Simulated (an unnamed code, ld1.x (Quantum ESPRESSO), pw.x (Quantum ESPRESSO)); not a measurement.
V (Z = 23): does the TM potential hold in the solid?

```
Element                 : V
Generator               : ld1.x (Quantum ESPRESSO) 7.5
Type                    : norm-conserving Troullier–Martins (Kleinman–Bylander form)
Functional              : PBE
Relativity              : scalar-relativistic
Frozen core             : [Ar]
Valence charge          : 5
Reference configuration : 3d3 4s2 4p0
Partial waves           : 4p (bound, empty): rc 2.95 bohr; 3d (bound): rc 1.50 bohr; 4s (bound): rc 3.05 bohr
Local potential         : the s channel
Core correction         : a·sin(br)/r model core, default radius (core density twice the valence density)
```

Atomic tests: cutoffs needed: 90 Ry and 100 Ry (the cutoffs (Ry, on a coarse ladder) from which the occupation-weighted sum of valence levels, in a spherical-Bessel basis at the reference potential, stays within 10 and 1 mRy of its value at 400 Ry); ghost test: no extra level below or beside the all-electron valence levels (p, d, s, f tested) (spherical-Bessel basis up to 400 Ry, 20 bohr box); configuration tests: 1 of 7 tests not solved or not reliable.

Crystal test: fcc V in pw.x 7.5, no spin, 15³ k-points, Fermi–Dirac smearing 0.01 Ry, cutoffs 120/480 Ry. The reference is all-electron LAPW (unnamed code) with the same functional, mesh and smearing; V0 and B0 come from Birch–Murnaghan fits to the pressures at five volumes. Errors are pseudo minus all-electron; Δ is the rms difference of the E(V) curves that follow from these fits, minima aligned, over ±6 % about the mean V0. Mesh and smearing are coarse, so the numbers serve the comparison and aren't converged zero-temperature values; the lattice is a test structure that the element need not adopt.

All-electron: a0 = 3.820 Å (V0 = 13.94 Å³/atom), B0 = 173.4 GPa.

Q: How far does the potential miss the all-electron equation of state?

A: mean pressure error (GPa): +9.87. The pressure does not cross zero within the volumes sampled, so no fit is given. The largest radius (3.05 bohr) exceeds half the bond length (2.55 bohr), so the spheres overlap, which is one possible source of error among others. This is a poor potential for the solid. Atomic configuration tests: 1 of 7 tests not solved or not reliable.

```
V (Å³/atom)  P all-electron (GPa)  P pseudo (GPa)
     13.271                  9.40           21.27
     13.620                  4.23           14.98
     13.969                 -0.35            9.41
     14.318                 -4.40            4.47
     14.667                 -7.98            0.09
```

Q: At the middle volume, how do free energy and pressure move when the wave cutoff is lowered (ecutrho kept at four times it)?

A:

```json
{"cutoff (Ry)": "54", "shift of F (meV/atom)": "+5189.7", "shift of P (GPa)": "-205.88"}
{"cutoff (Ry)": "72", "shift of F (meV/atom)": "+628.3", "shift of P (GPa)": "-45.42"}
{"cutoff (Ry)": "96", "shift of F (meV/atom)": "+10.8", "shift of P (GPa)": "-1.77"}
```

The run at the middle volume (120 k-points, 7 iterations) took about 24 s on one core of a shared host (Neoverse-V1, 32 threads, 247 GiB, load 13).
